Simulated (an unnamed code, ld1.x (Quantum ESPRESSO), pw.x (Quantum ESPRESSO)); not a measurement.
rhenium (Re): does the TM potential hold in the solid?

```
Element                 : Re
Generator               : ld1.x (Quantum ESPRESSO) 7.5
Type                    : norm-conserving Troullier–Martins (Kleinman–Bylander form)
Functional              : LDA (PW92)
Relativity              : scalar-relativistic
Frozen core             : [Xe] 4f14
Valence charge          : 7
Reference configuration : 5d5 6s2 6p0
Partial waves           : 6p (bound, empty): rc 3.60 bohr; 5d (bound): rc 1.45 bohr; 6s (bound): rc 1.85 bohr
Local potential         : the s channel
Core correction         : a·sin(br)/r model core, default radius (core density twice the valence density)
```

Atomic tests: cutoffs needed: 35 Ry and 80 Ry (the cutoffs (Ry, on a coarse ladder) from which the occupation-weighted sum of valence levels, in a spherical-Bessel basis at the reference potential, stays within 10 and 1 mRy of its value at 400 Ry); ghost test: no extra level below or beside the all-electron valence levels (p, d, s, f tested) (spherical-Bessel basis up to 400 Ry, 20 bohr box); largest excitation error: -185 meV (all-electron minus pseudo) for 5d4 6s0 6p0, out of 7 test configurations.

Crystal test: fcc Re in pw.x 7.5, no spin, 15³ k-points, Fermi–Dirac smearing 0.01 Ry, cutoffs 100/400 Ry. The reference is all-electron LAPW (unnamed code) with the same functional, mesh and smearing; V0 and B0 come from Birch–Murnaghan fits to the pressures at five volumes. Errors are pseudo minus all-electron; Δ is the rms difference of the E(V) curves that follow from these fits, minima aligned, over ±6 % about the mean V0. Mesh and smearing are coarse, so the numbers serve the comparison and aren't converged zero-temperature values; the lattice is a test structure that the element need not adopt.

All-electron: a0 = 3.862 Å (V0 = 14.40 Å³/atom), B0 = 399.9 GPa.

Problem. How far does the potential miss the all-electron equation of state?

Solution. mean pressure error (GPa): +4.61; a0 (Å): 3.876; a0 error (%): +0.37; B0 error (%): -0.4; Δ (meV/atom): 14.0. The largest radius (3.60 bohr) exceeds half the bond length (2.58 bohr), so the spheres overlap, which is one possible source of error among others. The logarithmic derivative shows an extra or strongly shifted pseudo pole above the reference energy (s near 0.90 Ry).

```csv
V (Å³/atom),P all-electron (GPa),P pseudo (GPa)
13.650,23.89,29.50
14.009,11.55,16.59
14.368,0.76,5.30
14.727,-8.68,-4.57
15.086,-16.93,-13.20
```

Problem. At the middle volume, how do free energy and pressure move when the wave cutoff is lowered (ecutrho kept at four times it)?

Solution.

| cutoff (Ry) | shift of F (meV/atom) | shift of P (GPa) |
| --- | --- | --- |
| 45 | +70.6 | +0.02 |
| 60 | +22.5 | -0.78 |
| 80 | +5.6 | +0.20 |

Input at the middle volume:

```
&control
  calculation='scf', prefix='x', pseudo_dir='./', outdir='./tmp', tstress=.true., disk_io='none'
/
&system
  ibrav=0, nat=1, ntyp=1, ecutwfc=100, ecutrho=400, nbnd=11,
  occupations='smearing', smearing='fd', degauss=0.01
/
&electrons
  conv_thr=1e-09, mixing_beta=0.4, electron_maxstep=70
/
ATOMIC_SPECIES
Re 1.0 Re.UPF
CELL_PARAMETERS angstrom
  0.00000000 1.92954735 1.92954735
  1.92954735 0.00000000 1.92954735
  1.92954735 1.92954735 0.00000000
ATOMIC_POSITIONS crystal
Re 0.0000 0.0000 0.0000
K_POINTS automatic
15 15 15 0 0 0
```

```bash
pw.x < Re.scf.in > Re.scf.out
```

Lines of the output:

```
Message from routine setup:
     using ibrav=0 with symmetry is DISCOURAGED, use correct ibrav instead
     lattice parameter (alat)  =       5.1567  a.u.
     unit-cell volume          =      96.9601 (a.u.)^3
     number of electrons       =         7.00
     number of Kohn-Sham states=           11
     kinetic-energy cutoff     =     100.0000  Ry
     charge density cutoff     =     400.0000  Ry
     scf convergence threshold =      1.0E-09
     Exchange-correlation= PW
     number of k points=   120  Fermi-Dirac smearing, width (Ry)=  0.0100
     iteration #  1     ecut=   100.00 Ry     beta= 0.40
     total energy              =     -34.54573844 Ry
     estimated scf accuracy    <       0.03973500 Ry
     iteration #  2     ecut=   100.00 Ry     beta= 0.40
     total energy              =     -34.54510279 Ry
     estimated scf accuracy    <       0.00549550 Ry
     iteration #  3     ecut=   100.00 Ry     beta= 0.40
     total energy              =     -34.54612414 Ry
     estimated scf accuracy    <       0.00011548 Ry
     iteration #  4     ecut=   100.00 Ry     beta= 0.40
     total energy              =     -34.54613814 Ry
     estimated scf accuracy    <       0.00001317 Ry
     iteration #  5     ecut=   100.00 Ry     beta= 0.40
     total energy              =     -34.54614139 Ry
     estimated scf accuracy    <       0.00000062 Ry
     iteration #  6     ecut=   100.00 Ry     beta= 0.40
     total energy              =     -34.54614151 Ry
     estimated scf accuracy    <          8.7E-09 Ry
     iteration #  7     ecut=   100.00 Ry     beta= 0.40
     the Fermi energy is    17.5674 ev
!    total energy              =     -34.54614152 Ry
     estimated scf accuracy    <          8.3E-10 Ry
     smearing contrib. (-TS)   =      -0.00374028 Ry
     The total energy is F=E-TS. E is the sum of the following terms:
     one-electron contribution =      14.84341265 Ry
     hartree contribution      =       0.41096725 Ry
     xc contribution           =     -18.99058669 Ry
     ewald contribution        =     -30.80619445 Ry
     convergence has been achieved in   7 iterations
          total   stress  (Ry/bohr**3)                   (kbar)     P=       52.96
     Message from routine punch:
     Nothing written, as per user request (disk_io='none')
```

The run at the middle volume (120 k-points, 7 iterations) took about 32 s on one core of a shared host (Neoverse-V1, 32 threads, 247 GiB, load 23).
